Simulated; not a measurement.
What a trial cell of MgFe₃ relaxes into

Method: DFT PBE, scalar-relativistic, plane waves, PAW. Cutoff 420 eV, Γ-centred k mesh, Gaussian smearing, collinear spin, first started from parallel moments.

MgFe₃ was placed on the BiF3 (D0_3) structure type (Fm-3m, No. 225), with Mg in place of Bi, Fe in place of F, at a guessed volume.

```yaml
crystal:
  lattice:
    - [0.00000, 3.08318, 3.08318]
    - [3.08318, 0.00000, 3.08318]
    - [3.08318, 3.08318, 0.00000]
  atoms:
    - { symbol: Mg, position: [0.00000, 0.00000, 0.00000] }
    - { symbol: Fe, position: [0.50000, 0.50000, 0.50000] }
    - { symbol: Fe, position: [0.25000, 0.25000, 0.25000] }
    - { symbol: Fe, position: [0.75000, 0.75000, 0.75000] }
```

Cell and atoms relax at zero pressure; the relaxation can't lower the symmetry of the start. After a coarse first stage the cell is made exact in the group found at 0.06 Å.

The zero of energy is the elements' standard structures at the same level; no fitted shifts are applied.

Problem. Describe the relaxed structure.

Solution. It keeps Fm-3m (No. 225). The result has the BiF3 (D0_3) structure. Conventional cell: a = 5.934 Å. Mg has 8 Fe at 2.57 Å and 6 Fe at 2.97 Å; around Fe on Wyckoff site b (1 atom of the primitive cell) lie 8 Fe at 2.57 Å and 6 Mg at 2.97 Å; Fe on Wyckoff site c (2 atoms of the primitive cell) is coordinated by 4 Fe at 2.57 Å, 4 Mg at 2.57 Å and 6 Fe at 2.97 Å.

```
Mg Fe
1.0
     0.00000    2.96677    2.96677
     2.96677    0.00000    2.96677
     2.96677    2.96677    0.00000
Mg Fe
1 3
Cartesian
  0.0000 0.0000 0.0000
  2.9668 2.9668 2.9668
  1.4834 1.4834 1.4834
  4.4501 4.4501 4.4501
```

Problem. What are its volume, energy, gap and moment?

Solution. The volume per atom is 13.06 Å³ and the density is 6.10 g/cm³. The energy over the elements is 0.22 eV/atom, the gap on the 14×14×14 mesh is 0 eV (a metal) and the net moment per atom is 1.79 μB. The largest site moment is 2.55 μB.

The final run used a 14×14×14 mesh on its 4-atom cell and 0.10 eV smearing. For metals, differences of a few meV/atom aren't resolved. A structure relaxed within its symmetry needn't be a true minimum.

Cost: 3 runs of about 1.7 core-minutes in all, on Intel Xeon Platinum 8488C (Sapphire Rapids) (shared hosts).